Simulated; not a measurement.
TiTe2As5: computed properties

The calculation used an electronic-structure code, DFT PBE, scalar-relativistic, plane waves, PAW.

Plane waves to 420 eV, a k mesh through Γ of 12×12×1 on the computed 16-atom cell and Gaussian smearing (0.10 eV); no spin polarisation.

The structure is relaxed at this level of theory with its symmetry kept, and needn't be the ground state of this composition.

```cif
data_structure
_symmetry_space_group_name_H-M 'P-3m1'
_symmetry_Int_Tables_number 164
_cell_length_a 3.7408
_cell_length_b 3.7408
_cell_length_c 33.4333
_cell_angle_alpha 90.000
_cell_angle_beta 90.000
_cell_angle_gamma 120.000
_cell_volume 405.18
loop_
_atom_site_label
_atom_site_type_symbol
_atom_site_symmetry_multiplicity
_atom_site_Wyckoff_symbol
_atom_site_fract_x
_atom_site_fract_y
_atom_site_fract_z
_atom_site_occupancy
Ti1 Ti 2 d 0.33333 0.66667 0.28219 1
Te1 Te 2 c 0.00000 0.00000 0.23002 1
Te2 Te 2 d 0.66667 0.33333 0.33418 1
As1 As 2 c 0.00000 0.00000 0.57669 1
As2 As 2 d 0.66667 0.33333 0.53700 1
As3 As 2 c 0.00000 0.00000 0.90549 1
As4 As 2 d 0.33333 0.66667 0.86553 1
As5 As 2 d 0.33333 0.66667 0.01977 1
```

- Space group: P-3m1 (No. 164)
- Volume per atom: 25.32 Å³
- Formation energy from the elements' standard states (uncorrected): -0.265 eV/atom
- Kohn–Sham band gap: none (metal)
- Density of states at the Fermi level: 4.5 states/eV per cell
- Orbital (Löwdin) character within 0.5 eV of the Fermi level: Ti 3d 53 %, As 4p 23 %, Te 5p 16 %

Spin-orbit coupling is left out, which matters for the bands of heavy elements. The cell holds layers, chains or molecules and no dispersion correction was added, so their binding is poorly described.

The cell was found from a proposed guess, not taken from experiment. Löwdin shares on free-atom orbitals overweight diffuse shells.

Wall time of the runs with 16 atoms in the input, where recorded: PBE cell relaxation (2 runs), 1.8 to 14 min each; PBE single point, 10 min. They ran on one thread of Arm Neoverse V1. Launch command: `dft run input.yaml --threads 1 --pin off --max-ram 2560MiB --backend cpu --events-out ev --progress --plain --runs-dir out`. The times give a sense of scale, and aren't a controlled comparison. The hosts were shared with other jobs. The program was a development build.
